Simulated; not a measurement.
LiCl in the NiAs-type structure, relaxed with r2SCAN: it is hexagonal, P6_3/mmc (No. 194); conventional cell a = 3.575 Å, c = 6.024 Å, 16.67 Å³ an atom. Li has 6 Cl at 2.56 Å; Cl has 6 Li at 2.56 Å. The primitive cell holds 4 atoms in 66.67 Å³. The cell comes from a prototype generator: it can be a known phase or a hypothetical one. Spin polarisation is off.

Computed values: r2SCAN gives 7.25 eV and r2SCAN0 (25 %) 9.01 eV. HSE06 (6×6×4) gives a least gap of 7.75 eV, with the direct gap within 0.05 eV of it. r2SCAN's ε∞ is 2.84. PBEsol's static dielectric constant, on its own cell and averaged over directions, is 10.6.

Q: What is the density?

A: The cell holds 2 Li, 2 Cl: M = 2×6.940 + 2×35.450 = 84.78 u in V = 66.67 Å³. ρ = 1.66054 × M/V = 1.66054 × 84.78/66.67 = 2.112 g/cm³, for the static r2SCAN lattice.

Q: Interpolate to r2SCANh, with 10 % exact exchange.

A: 7.25 + (9.01 − 7.25) × 0.10/0.25 = 7.95 eV; the run gives 7.95 eV (0.00 eV against the interpolation).

Q: At what wavelength does absorption set in by HSE06, excitons left aside?

A: λ = 1239.84 eV nm/E: 160 nm for the least gap. That lies in the ultraviolet, so by this gap the crystal is transparent to visible light.

Q: What refractive index and reflectivity at normal incidence follow, below the gap and above the phonons?

A: n = √2.84 = 1.685; R = ((n − 1)/(n + 1))² = (0.685/2.685)² = 6.5 % a face.

Q: As a gate dielectric 5 nm thick, what equivalent oxide thickness and capacitance would it have, with 3.9 for amorphous SiO₂?

A: EOT = t × 3.9/κ = 5 × 3.9/10.6 = 1.84 nm; C/A = ε₀κ/t = 8.854 × 10.6/5 = 18.8 fF/µm². This takes the ideal crystal's mean κ, without interface layers; the tensor is anisotropic (10.3, 10.3, 11.2), so an oriented film differs.

The meshes of the hybrids are coarse, so their gaps aren't converged to the digits shown.

Cost: 11 timed runs behind this took 4.4 s to 4 min of wall time each (median 29 s), on 2 threads of Intel Xeon at 2.5 GHz (Skylake/Cascade Lake). Of these: PBE band structure (4 atoms), 8.2 s; PBEsol relaxation (4 atoms), 14 s; PBE relaxation (4 atoms), 28 s; PBEsol phonon run, 98 s; HSE06 single point (4 atoms), 3 min; r2SCAN0 single point (4 atoms), 4 min. The times give a sense of scale, and aren't a controlled comparison. The hosts were shared with other jobs. The program was a development build.
